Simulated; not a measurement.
## What DFT gives for SrMg2Bi2

```yaml
crystal:
  lattice:
    - [2.36679, 4.09940, 0.00000]
    - [-2.36679, 4.09940, 0.00000]
    - [0.00000, 0.00000, 8.00619]
  atoms:
    - { symbol: Bi, position: [0.33330, 0.33340, 0.26410] }
    - { symbol: Bi, position: [0.66670, 0.66660, 0.73590] }
    - { symbol: Mg, position: [0.33330, 0.33340, 0.62740] }
    - { symbol: Mg, position: [0.66670, 0.66660, 0.37260] }
    - { symbol: Sr, position: [0.00000, 0.00000, 0.00000] }
```

Single point with PBE, no spin polarisation. Cutoff 420 eV, PAW datasets, 6×6×3 Γ-centred k mesh, fermi-dirac filling (width 0.1 eV).

Give the Bader charges.

Bader charges in e: Sr +1.35, Mg +1.45, Bi -2.12. In the mean Mg gives up most and Bi takes most.

Describe some of the short contacts.

Bi–Mg at 2.87 Å: least valence density 0.17 e/Å³ and ELF 0.11 there, a closed-shell (ionic or weak) contact. Sr–Bi at 3.46 Å: least valence density 0.11 e/Å³ and ELF 0.13 there, a closed-shell (ionic or weak) contact. Sr–Mg at 4.05 Å: least valence density 0.05 e/Å³ and ELF 0.07 there, a closed-shell (ionic or weak) contact. These are pseudo-fields; inside the PAW spheres they differ from the all-electron ones.

Where is the largest force?

The largest is on Bi1 (and as large on other atoms): 0.58 eV/Å, components (0.00, 0.00, -0.58). It makes 108° with the line to a nearest neighbour, Mg4 at 2.87 Å.

What does the stress say?

The pressure is 2.5 GPa (compression positive), so with the atoms held at these fractions the cell would first expand.

Is there a gap, and of what kind?

The gap is 0.63 eV, direct at the points sampled.

Origin: a known structure type with other elements, at an estimated volume, so it need not be a known compound. Caveats: no spin-orbit coupling, which can shift this gap by tenths of an eV.

Time and hardware: the run behind this (5 atoms in its input) took 50 s (wall time) on one thread (processor not recorded). The program was a development build.
